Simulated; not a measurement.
**HfPd: reading a single point**

```xyz
2
Lattice="3.2810 0.0000 0.0000 0.0000 3.2810 0.0000 0.0000 0.0000 3.2810" Properties=species:S:1:pos:R:3 pbc="T T T"
Pd    1.6405    1.6405    1.6405
Hf    0.0000    0.0000    0.0000
```

The numbers come from plane-wave PAW DFT: r2SCAN, no spin polarisation, 500 eV, 10×10×10 Γ-centred k points, fermi-dirac occupations (width 0.1 eV). Nothing was relaxed.

Q: Is the cell too large or too small?

A: The pressure is 4.3 GPa (compression positive), so with the atoms held at these fractions the cell would first expand.

Q: How is the charge shared?

A: Bader charges in e: Hf +1.58, Pd -1.58. In the mean Hf gives up most and Pd takes most.

Q: What is the formation energy?

A: -0.59 eV an atom against the elements' usual phases (free molecules for gases, crystals otherwise, with no correction for O₂ or N₂), so it is bound against them; other compounds may still compete. Relaxing would lower it.

Q: What happens at the Fermi level?

A: It is a metal, with about 1.6 states/eV a cell as the mean within 0.25 eV of the Fermi level, mostly Hf d (71 %) and Pd d (17 %).

Q: What do density and ELF say about some of the short contacts?

A: Pd–Hf at 2.84 Å: least valence density 0.27 e/Å³ and ELF 0.21 there. Pd–Pd at 3.28 Å: least valence density 0.20 e/Å³ and ELF 0.30 there. Hf–Hf at 3.28 Å: least valence density 0.15 e/Å³ and ELF 0.21 there. These are pseudo-fields; inside the PAW spheres they differ from the all-electron ones.

Origin: a known structure type with other elements, at an estimated volume, so it need not be a known compound.

The run behind this (2 atoms in its input) took 19 s on one thread (processor not recorded). The program was a development build.
